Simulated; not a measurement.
Theory: DFT PBE, scalar-relativistic, plane waves, PAW. Settings: cutoff 420 eV, Γ-centred meshes spaced at most about 0.3 Å⁻¹, and about 0.25 Å⁻¹ or finer for metals (2π included), Gaussian smearing. No spin polarisation.

All energies are static (0 K, no zero-point motion).

Compare these two cells of BaZr2, each relaxed at this level.

A.

```yaml
crystal:
  lattice:
    - [5.53048, 0.00000, 0.00000]
    - [-2.76524, 4.78954, 0.00000]
    - [0.00000, 0.00000, 3.27292]
  atoms:
    - { symbol: Ba, position: [0.00000, 0.00000, 0.50000] }
    - { symbol: Zr, position: [0.33333, 0.66667, 0.00000] }
    - { symbol: Zr, position: [0.66667, 0.33333, 0.00000] }
```

B.

```yaml
crystal:
  lattice:
    - [3.40090, 0.00000, 0.00000]
    - [-1.70045, 2.94526, 0.00000]
    - [0.00000, 0.00000, 17.63191]
  atoms:
    - { symbol: Ba, position: [0.33333, 0.66667, 0.25000] }
    - { symbol: Ba, position: [0.66667, 0.33333, 0.75000] }
    - { symbol: Zr, position: [0.33333, 0.66667, 0.56671] }
    - { symbol: Zr, position: [0.66667, 0.33333, 0.06671] }
    - { symbol: Zr, position: [0.33333, 0.66667, 0.93329] }
    - { symbol: Zr, position: [0.66667, 0.33333, 0.43329] }
```

Problem. Which form is favoured at zero pressure, and by what margin per atom?

Solution. B is lower, by 216 meV/atom. A has space group P6/mmm (No. 191), 28.9 Å³/atom and no gap on its mesh; B has Ba and Zr ordered on hcp sites, space group P6_3/mmc (No. 194), 29.4 Å³/atom and no gap. Counting all near atoms (those within 1.25 times the shortest distance at each site; a plus sign parts nearer from farther groups), A has Ba 14, Zr 11 and B has Ba 6+6, Zr 3+6+3. Even the lower one lies +0.44 eV/atom against the reference forms of the elements (uncorrected), so neither is stable at this level. Both come from invented guesses.

Cells relaxed within their symmetry can be saddle points.
